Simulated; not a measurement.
**NaLuS2 (NaFeO2 type): equation of state**

The task here is to estimate one member of a computed series from the others.

Program: an electronic-structure code. Level of theory: DFT PBEsol, scalar-relativistic, plane waves, PAW. These are calculated values, not measurements.

### The structure to begin with

It takes space group R-3m (No. 166, trigonal). The conventional cell has a = 3.849 Å, b = 3.849 Å, c = 19.765 Å, α = 90.00°, β = 90.00°, γ = 120.00°. Na (site symmetry -3m) has 6 S at 2.87 Å as nearest neighbours. Around Lu (site symmetry -3m) lie 6 S at 2.67 Å. S (site symmetry 3m) has 3 Lu at 2.67 Å and 3 Na at 2.87 Å as nearest neighbours.

Structure file:

```xyz
4
Lattice="1.9244 1.1111 6.5884 -1.9244 1.1111 6.5884 0.0000 -2.2221 6.5884" Properties=species:S:1:pos:R:3 pbc="T T T"
Na    0.0000    0.0000    9.8826
Lu    0.0000    0.0000    0.0000
S     0.0000    0.0000    5.1139
S     0.0000    0.0000   14.6513
```

An earlier run at PBEsol left this cell at 21.130 Å³/atom and 0.01 GPa (10×10×10 mesh).

Volume factors to run: 0.980, 1.020, 0.960, 1.040.

The first run:

File input.yaml:

```yaml
crystal:
  lattice:
    - [1.9114989542, 1.1036044358, 6.5441889015]
    - [-1.9114989542, 1.1036044358, 6.5441889015]
    - [0.0, -2.2072088716, 6.5441889015]
  atoms:
    - { symbol: Na, position: [0.5, 0.5, 0.5] }
    - { symbol: Lu, position: [0.0, 0.0, 0.0] }
    - { symbol: S, position: [0.2587333525, 0.2587333525, 0.2587333525] }
    - { symbol: S, position: [0.7412666475, 0.7412666475, 0.7412666475] }
basis:
  ecutwfc: 420
  ecutrho_ratio: 4
kpoints:
  mp_grid: { grid: [10, 10, 10] }
hamiltonian:
  xc: pbesol
scf:
  occupations: { method: gaussian, width: 0.05 }
output:
  forces: true
  stress: true
  eigenvalues: true
relax:
  f_tol: 0.01
  max_steps: 40
  cell: { stress_tol: 0.1, fix: [volume] }
```

Among the steps run: Scaling the volume by 0.980; Volume × 1.020; Scaling the volume by 0.960; Scaling the volume by 1.040.

One table of the session follows, with a row left open; its other results are not shown here.

It belongs to the step «The fit». 

```
volume (Å³/atom)  energy (meV/atom)  pressure (GPa)  gap (eV)
          20.285               5.65            2.23      1.96
          20.708               1.35            1.04      2.03
          21.130               0.00            0.01      2.08
          21.553                  ?               ?         ?
          21.976               4.94           -1.80      2.19
```

Q: Estimate the row for volume (Å³/atom) = 21.553 from the others.

Worked estimate for «energy (meV/atom)». A straight line through the neighbours (21.130, 0.00) and (21.976, 4.94) gives 0.00 + (4.94 − 0.00) × (21.553 − 21.130) / (21.976 − 21.130) = 2.47; a parabola fitted to 3 rows on both sides gives 1.19.

The run gave: energy (meV/atom): 1.29; pressure (GPa): -0.95; gap (eV): 2.14. In «energy (meV/atom)» the line misses by +1.18 and the parabola by -0.10.

Wall times with 4 atoms in the input, where recorded: PBEsol single point, 22 s; PBEsol fixed-volume relaxation (4 runs), 30 to 32 s each. They ran on 4 threads (processor not recorded). This isn't a like-for-like benchmark. The program was a development build.
